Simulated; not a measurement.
Method: DFT PBE, scalar-relativistic, plane waves, PAW. Settings: cutoff 420 eV, Γ-centred meshes spaced at most about 0.3 Å⁻¹, and about 0.25 Å⁻¹ or finer for metals (2π included), Gaussian smearing. No spin polarisation in the final relaxations.

Temperature and zero-point effects are left out. All come from trial cells, and lower structures may exist.

Question: These unrelaxed guesses for Ti2GeSe are each relaxed within their symmetry. Order them by the energy at which they end, lowest first.
A.

Space group P4/mmm (No. 123). a = 3.246 Å, b = 3.246 Å, c = 6.327 Å, α = 90.00°, β = 90.00°, γ = 90.00°
```json
{"atom": "Ti", "site": "2g", "symmetry": "4mm", "x": "0.0000", "y": "0.0000", "z": "0.7398"}
{"atom": "Ge", "site": "1d", "symmetry": "4/mmm", "x": "0.5000", "y": "0.5000", "z": "0.5000"}
{"atom": "Se", "site": "1c", "symmetry": "4/mmm", "x": "0.5000", "y": "0.5000", "z": "0.0000"}
```

B.

Space group P6/mmm (No. 191). a = 3.590 Å, b = 3.590 Å, c = 7.274 Å, α = 90.00°, β = 90.00°, γ = 120.00°
| atom | site | symmetry | x | y | z |
| --- | --- | --- | --- | --- | --- |
| Ti | 2e | 6mm | 0.0000 | 0.0000 | 0.7521 |
| Ge | 1a | 6/mmm | 0.0000 | 0.0000 | 0.0000 |
| Se | 1b | 6/mmm | 0.0000 | 0.0000 | 0.5000 |

C.

Space group P4/nmm:1 (No. 129). a = 4.925 Å, b = 4.925 Å, c = 7.660 Å, α = 90.00°, β = 90.00°, γ = 90.00°
```csv
atom,site,symmetry,x,y,z
Ti,2b,-4m2,0.5000,0.5000,0.5000
Ti,2c,4mm,0.5000,0.0000,0.8363
Ge,2a,-4m2,0.5000,0.5000,0.0000
Se,2c,4mm,0.5000,0.0000,0.1565
```

D.

Space group P6_3/mmc (No. 194). a = 3.367 Å, b = 3.367 Å, c = 13.304 Å, α = 90.00°, β = 90.00°, γ = 120.00°
| atom | site | symmetry | x | y | z |
| --- | --- | --- | --- | --- | --- |
| Ti | 4f | 3m. | 0.3333 | 0.6667 | 0.0859 |
| Ge | 2a | -3m. | 0.0000 | 0.0000 | 0.0000 |
| Se | 2c | -6m2 | 0.3333 | 0.6667 | 0.2500 |

Answer: C (ends in P4/mmm, 0 meV/atom), A (ends in P4/mmm, 113 meV/atom), D (ends in P6_3/mmc, 0.38 eV/atom), B (ends in P6/mmm, 0.98 eV/atom).

Cells relaxed within their symmetry can be saddle points. Some candidate types were left out of the draw beforehand, so a known form may be missing.

Time and hardware: 4 of the runs behind this (PBE cell relaxation; inputs of 4 to 8 atoms) took 1.7 to 2.7 min of wall time each, on one thread of Arm Neoverse V1. Launch command: `dft run input.yaml --threads 1 --pin off --max-ram 2560MiB --backend cpu --events-out ev --progress --plain --runs-dir out`. The hosts were shared, and the program was a development build.
